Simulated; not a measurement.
All numbers below come from DFT PBE, scalar-relativistic, plane waves, PAW. All cells share a 420 eV cutoff and Γ-centred k meshes spaced about 0.3 Å⁻¹ or finer (0.25 for metals, 2π included). No spin polarisation.

All energies are static (0 K, no zero-point motion).

Two relaxed structures of GaSb5P:

A.

Space group P-3m1 (No. 164). a = 4.238 Å, b = 4.238 Å, c = 26.345 Å, α = 90.00°, β = 90.00°, γ = 120.00°
```json
{"atom": "Ga", "site": "2d", "symmetry": "3m.", "x": "0.3333", "y": "0.6667", "z": "0.0391"}
{"atom": "Sb", "site": "2c", "symmetry": "3m.", "x": "0.0000", "y": "0.0000", "z": "0.8382"}
{"atom": "Sb", "site": "2d", "symmetry": "3m.", "x": "0.6667", "y": "0.3333", "z": "0.7782"}
{"atom": "Sb", "site": "2d", "symmetry": "3m.", "x": "0.3333", "y": "0.6667", "z": "0.6835"}
{"atom": "Sb", "site": "2c", "symmetry": "3m.", "x": "0.0000", "y": "0.0000", "z": "0.6236"}
{"atom": "Sb", "site": "2d", "symmetry": "3m.", "x": "0.3333", "y": "0.6667", "z": "0.4700"}
{"atom": "P", "site": "2d", "symmetry": "3m.", "x": "0.6667", "y": "0.3333", "z": "0.0569"}
```

B.

Space group Amm2 (No. 38). a = 7.433 Å, b = 8.543 Å, c = 6.142 Å, α = 90.00°, β = 90.00°, γ = 90.00°
```tsv
atom	site	symmetry	x	y	z
Ga	2b	mm2	0.5000	0.0000	0.8353
Sb	8f	1	0.7803	0.7337	0.3059
Sb	2b	mm2	0.5000	0.0000	0.3106
P	2a	mm2	0.0000	0.0000	0.6617
```

Question: Which form is favoured at zero pressure, and by what margin per atom?

Answer: A is lower, by 232 meV/atom. A has space group P-3m1 (No. 164), 29.3 Å³/atom and no gap on its mesh; B has space group Amm2 (No. 38), 27.9 Å³/atom and no gap. Counting P or Sb atoms around Ga (for each partner element, those within 1.25 times its shortest distance or 1.15 times the sum of covalent radii, where it is the nearest in units of that sum or under 1.3), A has Ga 4 and B has Ga 6. A holds Sb–Sb nets (shortest 2.91 Å); in B the shortest Sb–Sb distance is 3.08 Å, near bonding range too. Both come from trial cells of a structure search.

Weakly bound directions are ill-defined at this level, which has no dispersion term (P-3m1), and this can change margins and order among such cells. Spin–orbit coupling, which can matter for Sb, is left out. Cells relaxed within their symmetry can be saddle points.

Time and hardware: of two of the runs behind this (PBE cell relaxation; inputs of 7 to 14 atoms), the shorter needed 6.2 min of wall time and the longer 20 min, on one thread of Arm Neoverse V2. Launch command: `dft run input.yaml --threads 1 --pin off --max-ram 2560MiB --backend cpu --events-out ev --progress --plain --runs-dir out`. The hosts were shared, and the program was a development build.
